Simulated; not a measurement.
Level of theory: DFT PBE, scalar-relativistic, plane waves, PAW. Settings: cutoff 420 eV, Γ-centred meshes spaced at most about 0.3 Å⁻¹ (2π included), Gaussian smearing. No spin polarisation.

These are static total energies at zero pressure.

Two forms of CdF2 were relaxed alike.

1.

Space group P-3m1 (No. 164). a = 3.553 Å, b = 3.553 Å, c = 4.975 Å, α = 90.00°, β = 90.00°, γ = 120.00°
```csv
atom,site,symmetry,x,y,z
Cd,1a,-3m.,0.0000,0.0000,0.0000
F,2d,3m.,0.6667,0.3333,0.8000
```

2.

Space group R-3m:H (No. 166). a = 3.586 Å, b = 3.586 Å, c = 25.290 Å, α = 90.00°, β = 90.00°, γ = 120.00°
```json
{"atom": "Cd", "site": "3a", "symmetry": "-3m", "x": "0.0000", "y": "0.0000", "z": "0.0000"}
{"atom": "Cd", "site": "3b", "symmetry": "-3m", "x": "0.6667", "y": "0.3333", "z": "0.8333"}
{"atom": "F", "site": "6c", "symmetry": "3m", "x": "0.3333", "y": "0.6667", "z": "0.7949"}
{"atom": "F", "site": "6c", "symmetry": "3m", "x": "0.3333", "y": "0.6667", "z": "0.9619"}
```

Problem. Which would you expect to be lower, and how large is the difference?

Solution. Cell 2 is lower, by 8 meV/atom. Cell 1 has the cadmium iodide type, space group P-3m1 (No. 164), 18.1 Å³/atom and a gap of 3.44 eV on its mesh; cell 2 has space group R-3m (No. 166), 15.6 Å³/atom and a gap of 3.07 eV. Counting F atoms around Cd (those within 1.25 times the shortest such distance or 1.15 times the sum of covalent radii), cell 1 and cell 2 both have Cd 6. Both come from invented guesses. The lowest form computed isn't among them: it has the fluorite type, space group Fm-3m (No. 225), 13.7 Å³/atom, is reached from a cell as deposited in COD and lies 60 meV/atom below the best shown.

Weakly bound directions are ill-defined at this level, which has no dispersion term (P-3m1, R-3m), and this can change margins and order among such cells. Kohn–Sham gaps at this level usually fall short of measured ones. Cells relaxed within their symmetry can be saddle points. Some candidate types were left out of the draw beforehand, so a known form may be missing.
